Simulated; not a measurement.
# AlGaN2 (ordering on zincblende): G0W0 against its settings

AlGaN2, ordered on the zincblende lattice (R3m) with 4 atoms a cell, relaxed with r2SCAN; one-shot G0W0 without spin-orbit coupling. Simulation only: spin-unpolarised, and no claim that this is the phase found in nature.

Space group R3m:H (No. 160). a = 3.135 Å, b = 3.135 Å, c = 15.360 Å, α = 90.00°, β = 90.00°, γ = 120.00°
```csv
atom,site,symmetry,x,y,z
Al,3a,3m,0.6667,0.3333,0.3331
Ga,3a,3m,0.3333,0.6667,0.1669
N,3a,3m,0.3333,0.6667,0.2943
N,3a,3m,0.0000,0.0000,0.1224
```

Gaps are read over the mesh points alone. G0W0 here is at a finite number of bands, screening cutoff and k mesh, not at the basis limit.
```tsv
start	potentials	frequency model	mesh	empty bands	screening cutoff (eV)	Kohn-Sham gap (eV)	G0W0 gap (eV)	rough cost
PBE	PAW	contour deformation	6×6×6	70	80	2.71	3.96	4 core-minutes
PBE	PAW	contour deformation	6×6×6	163	140	2.71	4.07	16 core-minutes
PBE	PAW	contour deformation	6×6×6	301	210	2.71	4.07	50 core-minutes
HSE06	PAW	contour deformation	6×6×6	163	140	4.01	4.66	17 core-minutes
LDA	PAW	contour deformation	6×6×6	163	140	2.74	4.10	13 core-minutes
```

Over the mesh points the PBE gap of 2.71 eV becomes a quasiparticle gap of 4.07 eV (direct at Γ), a change of +1.36 eV. Renormalisation factors Z lie between 0.77 and 0.83.

Raising bands and cutoff together moves the gap by +0.11 eV (80 to 140 eV), then 0.00 eV (140 to 210 eV); the last step is small, which bounds nothing strictly. Starting from HSE06 (4.01 eV against PBE's 2.71 eV) gives 4.66 eV, +0.59 eV from G0W0@PBE at the same screening cutoff. Starting from LDA (2.74 eV against PBE's 2.71 eV) gives 4.10 eV, +0.03 eV from G0W0@PBE at the same screening cutoff.

With a shallow d shell on the cation, G0W0 converges slowly in bands and cutoff, so these values are in doubt.

Hardware used for the timed runs behind this: 2 threads of Arm Neoverse V2. The hosts were shared with other jobs. The program was a development build.
